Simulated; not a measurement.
Below is a relaxed structure of Al4Ni3Pt. The cell was found from a structure generator's guess, not taken from experiment.

Level of theory: DFT PBE, scalar-relativistic, plane waves, PAW. Cutoff 420 eV, Γ-centred mesh, Gaussian smearing, no spin polarisation.

```yaml
crystal:
  lattice:
    - [-2.95378, 2.95378, 2.95378]
    - [2.95378, -2.95378, 2.95378]
    - [2.95378, 2.95378, -2.95378]
  atoms:
    - { symbol: Al, position: [0.00000, 0.50000, 0.00000] }
    - { symbol: Al, position: [0.50000, 0.50000, 0.50000] }
    - { symbol: Al, position: [0.00000, 0.00000, 0.50000] }
    - { symbol: Al, position: [0.50000, 0.00000, 0.00000] }
    - { symbol: Ni, position: [0.50000, 0.00000, 0.50000] }
    - { symbol: Ni, position: [0.50000, 0.50000, 0.00000] }
    - { symbol: Ni, position: [0.00000, 0.50000, 0.50000] }
    - { symbol: Pt, position: [0.00000, 0.00000, 0.00000] }
```

Energies over the elements count from the elements' standard structures at the same level, with no fitted energy shifts.

Problem. What space group does it have?

Solution. Im-3m (No. 229). Conventional cell: a = 5.908 Å. Around Al lie 2 Pt at 2.56 Å, 6 Ni at 2.56 Å and 6 Al at 2.95 Å; Ni has 8 Al at 2.56 Å, 2 Pt at 2.95 Å and 4 Ni at 2.95 Å; Pt is surrounded by 8 Al at 2.56 Å and 6 Ni at 2.95 Å.

Problem. How far does it lie from the elements in energy?

Solution. −0.70 eV/atom. It lies below the elements, which doesn't yet make it stable against other compounds or structures.

Problem. Is it a metal?

Solution. Yes, bands cross the Fermi level on the 10×10×10 mesh.

The last run used a 10×10×10 mesh for its 8-atom cell and Gaussian smearing of 0.10 eV. These runs have no spin–orbit coupling, which can matter for Pt. Trial moments died out on the coarse mesh, so the last step has no spin; another magnetic start might hold. A structure relaxed within its symmetry needn't be a true minimum.

Wall-clock times with 8 atoms in the input, where recorded: PBE single point, 16 s; PBE cell relaxation (2 runs), 40 to 69 s each. They ran on one thread of AMD EPYC 7R43 (Zen 3). Launch command: `dft run input.yaml --threads 1 --pin off --max-ram 2560MiB --backend cpu --events-out ev --progress --plain --runs-dir out`. This isn't a like-for-like benchmark. The hosts were shared, and the program was a development build.
